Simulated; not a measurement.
Method: DFT PBE, scalar-relativistic, plane waves, PAW. All cells share a 420 eV cutoff and Γ-centred k meshes spaced at most about 0.3 Å⁻¹ (about 0.25 or finer for metals, 2π included). No spin polarisation.

Each guess is relaxed in cell and atoms at zero pressure, on a coarse mesh first where it starts far from rest and then on a converged one. The steps can't lower the symmetry of the start, but it can rise. Energies are static (0 K, no zero-point motion).

Two unrelaxed guesses for Be3B2Se:

Guess 1.

Space group P6/mmm (No. 191). a = 4.022 Å, b = 4.022 Å, c = 5.574 Å, α = 90.00°, β = 90.00°, γ = 120.00°
| atom | site | symmetry | x | y | z |
| --- | --- | --- | --- | --- | --- |
| Be | 2d | -6m2 | 0.3333 | 0.6667 | 0.5000 |
| Be | 1a | 6/mmm | 0.0000 | 0.0000 | 0.0000 |
| B | 2c | -6m2 | 0.3333 | 0.6667 | 0.0000 |
| Se | 1b | 6/mmm | 0.0000 | 0.0000 | 0.5000 |

Guess 2.

Space group P6/mmm (No. 191). a = 3.793 Å, b = 3.793 Å, c = 5.373 Å, α = 90.00°, β = 90.00°, γ = 120.00°
| atom | site | symmetry | x | y | z |
| --- | --- | --- | --- | --- | --- |
| Be | 2d | -6m2 | 0.3333 | 0.6667 | 0.5000 |
| Be | 1b | 6/mmm | 0.0000 | 0.0000 | 0.5000 |
| B | 2c | -6m2 | 0.3333 | 0.6667 | 0.0000 |
| Se | 1a | 6/mmm | 0.0000 | 0.0000 | 0.0000 |

**Question.** Where do they end, and which end is lower?

**Answer.** Guess 1 ends lower, by 254 meV/atom. Guess 1: P6/mmm at 13.0 Å³/atom → P6/mmm at 10.0 Å³/atom; Guess 2: P6/mmm at 11.2 Å³/atom → P6/mmm at 10.9 Å³/atom. Counting B or Se atoms around Be (for each partner element, those within 1.25 times its shortest distance or 1.15 times the sum of covalent radii, where it is the nearest in units of that sum or under 1.3; the shortest distance is added where it exceeds 1.18 times the sum of covalent radii; a slash parts the counts of unlike sites), the end of guess 1 has Be 3/8 and the end of guess 2 has Be 2/2 from 2.5 Å. End of guess 1. Conventional cell: a = 3.806 Å, c = 4.803 Å. Around Be on a site of symmetry -6m2 lie 3 Se at 2.20 Å, 3 Be at 2.20 Å and 2 B at 2.40 Å; B has 3 Be at 2.20 Å, 3 B at 2.20 Å and 2 Be at 2.40 Å; Se is surrounded by 6 Be at 2.20 Å and 2 Be at 2.40 Å; 1 more site not described. End of guess 2. Conventional cell: a = 3.901 Å, c = 4.944 Å. Around Be on a site of symmetry -6m2 lie 6 Be at 2.25 Å and 2 B at 2.47 Å; around B lie 3 Se at 2.25 Å, 3 B at 2.25 Å and 2 Be at 2.47 Å; Se has 6 B at 2.25 Å and 2 Be at 2.47 Å; 1 more site not described.

Ends held by symmetry can be saddle points. Even the lowest of the cells shown lies +0.97 eV/atom against the elements. Some candidate types were left out of the draw beforehand, so a known form may be missing.
